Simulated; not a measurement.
Ribbons are cut from the relaxed GeSe2 monolayer (P-3m1, bond 2.59 Å, gap on the mesh 0.00 eV); N counts dimer lines (armchair) or zigzag chains, and the edge energy is per length, the mean of both edges over the sheet.

Computed with DFT PBE, scalar-relativistic, plane waves, PAW.

Cutoff 420 eV, Gaussian smearing of 0.05 eV, energies at zero smearing, symmetry of each start kept, collinear spin where a moment is listed.

```csv
start,atoms,k mesh,edge energy (eV/Å),period (Å),gap on the mesh (eV),size of the moment (μB per cell)
"zigzag, N = 5, edge spins started opposed",15,1×1×25,0.049,3.582,0.04,0.00
"armchair, N = 7",21,1×1×9,0.062,6.271,0.29,-
```

A dash: not computed, or not clear enough to read.

The gap is read on a mesh, which can miss the band edges, so it can be too wide.

Gaps under about 0.2 eV rest on few k points and may close between them. Edges run without spin may have a lower magnetic state.

Cost: 2 runs of about 67 core-minutes in all, on Intel Xeon 6975P-C (Granite Rapids) (shared hosts).